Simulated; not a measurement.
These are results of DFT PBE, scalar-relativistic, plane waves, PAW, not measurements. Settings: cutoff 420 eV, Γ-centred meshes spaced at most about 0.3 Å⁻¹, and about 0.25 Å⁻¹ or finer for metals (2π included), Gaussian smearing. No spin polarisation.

Each guess is relaxed in cell and atoms at zero pressure, on a coarse mesh first where it starts far from rest and then on a converged one. The steps can't lower the symmetry of the start, but it can rise. Energies are static (0 K, no zero-point motion).

Two unrelaxed guesses for La2OF2:

Guess 1.

Space group I4/mmm (No. 139). a = 4.165 Å, b = 4.165 Å, c = 10.432 Å, α = 90.00°, β = 90.00°, γ = 90.00°
```csv
atom,site,symmetry,x,y,z
La,4d,-4m2,0.0000,0.5000,0.2500
O,2a,4/mmm,0.0000,0.0000,0.0000
F,4e,4mm,0.0000,0.0000,0.3745
```

Guess 2.

Space group P6_3/mmc (No. 194). a = 3.740 Å, b = 3.740 Å, c = 15.957 Å, α = 90.00°, β = 90.00°, γ = 120.00°
```
atom  site  symmetry       x       y       z
  La    4e       3m. 0.0000  0.0000  0.6051
   O    2c      -6m2  0.6667  0.3333  0.7500
   F    4f       3m. 0.6667  0.3333  0.0040
```

Task: Do they relax into the same structure? If not, which is lower?

Result: No. Guess 2 ends lower, by 0.42 eV/atom. Guess 1: I4/mmm at 18.1 Å³/atom → I4/mmm at 17.2 Å³/atom; Guess 2: P6_3/mmc at 19.3 Å³/atom → P6_3/mmc at 19.7 Å³/atom. Counting F or O atoms around La (for each partner element, those within 1.25 times its shortest distance or 1.15 times the sum of covalent radii, where it is the nearest in units of that sum or under 1.3; a plus sign parts groups by distance over the sum of covalent radii), the end of guess 1 has La 4+4 and the end of guess 2 has La 6. End of guess 1. Conventional cell: a = 4.731 Å, c = 7.672 Å. Around La lie 4 F at 2.48 Å and 4 O at 3.05 Å; around O lie 2 F at 2.66 Å and 8 La at 3.05 Å; F is surrounded by 1 F at 2.36 Å, 4 La at 2.48 Å and 1 O at 2.66 Å. End of guess 2. Conventional cell: a = 3.648 Å, c = 17.120 Å. Around La lie 3 F at 2.49 Å and 3 O at 2.62 Å; O has 6 La at 2.62 Å; around F lie 3 La at 2.49 Å.

Ends held by symmetry can be saddle points. Neither end is the lowest form computed: that has space group P-3m1 (No. 164) and lies 225 meV/atom below the better end. Some types were kept out of the candidates beforehand, so the set may lack a known form.
